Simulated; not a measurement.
A crystal relaxed with r2SCAN has space group Cm (No. 8) and a = 12.166 Å, b = 3.664 Å, c = 6.542 Å, β = 99.2°.

```json
{"atom": "Xx", "site": "2a", "x": "0.0036", "y": "0.0000", "z": "0.0212"}
{"atom": "Al", "site": "2a", "x": "0.4960", "y": "0.0000", "z": "0.4975"}
{"atom": "Xx", "site": "2a", "x": "0.2452", "y": "0.5000", "z": "0.2350"}
{"atom": "Al", "site": "2a", "x": "0.2539", "y": "0.0000", "z": "0.7540"}
{"atom": "As", "site": "2a", "x": "0.4553", "y": "0.0000", "z": "0.8531"}
{"atom": "As", "site": "2a", "x": "0.4207", "y": "0.5000", "z": "0.2810"}
{"atom": "As", "site": "2a", "x": "0.1789", "y": "0.0000", "z": "0.0820"}
{"atom": "As", "site": "2a", "x": "0.1963", "y": "0.5000", "z": "0.5262"}
```

With r2SCAN the valence top lies at Γ and the conduction bottom at L₂, 1.01 eV higher; the smallest vertical gap, at Γ, is 1.24 eV. A second conduction valley, at Y₂, lies only 18 meV higher, so their order isn't settled. HSE06 gives an indirect gap of 1.34 eV, from Γ to L₂; the least direct gap is 1.69 eV at Γ. With PBE the valence top lies at Γ and the conduction bottom at L₂, 0.71 eV higher; the smallest vertical gap, at Γ, is 0.95 eV. Meshes: r2SCAN 8×8×4, HSE06 4×4×2, PBE 8×8×4.

Problem. Which element is Xx?
A. In
B. Ga
C. B
D. Tl

Solution. C. Xx is B: an ordered 8-atom cell of AlBAs₂ on the zincblende lattice (Cm). Around B lie 4 As at 2.11–2.17 Å; around Al lie 4 As at 2.41–2.45 Å; around B lie 4 As at 2.08–2.18 Å; around Al lie 4 As at 2.39–2.46 Å; around As lie 2 B at 2.17 Å and 2 Al at 2.43–2.45 Å; around As lie 2 B at 2.11 Å and 2 Al at 2.41 Å; around As lie 3 B at 2.11–2.18 Å and 1 Al at 2.46 Å; around As lie 1 B at 2.08 Å and 3 Al at 2.39–2.41 Å.

Spin-unpolarised throughout. Whether this structure exists isn't addressed.

The runs are scalar-relativistic, without spin-orbit coupling.

The meshes of the hybrids are coarse, so their gaps aren't converged to the digits shown.

Timing: 6 timed runs behind this (inputs of 8 atoms) took 19 s to 2 min of wall time each (median 66 s), on 4 threads of Arm Neoverse V1. Among them: PBE band structure, 19 s; r2SCAN single point, 38 s; PBE relaxation, 55 s; r2SCAN relaxation, 78 s; HSE06 single point, 1.9 min. Launch command: `dft run input.yaml --threads 4 --pin off --max-ram 6451MiB --backend cpu --events-out ev --progress --plain --runs-dir out`. The times give a sense of scale, and aren't a controlled comparison. The hosts were shared, so the times are rough. The program was a development build.
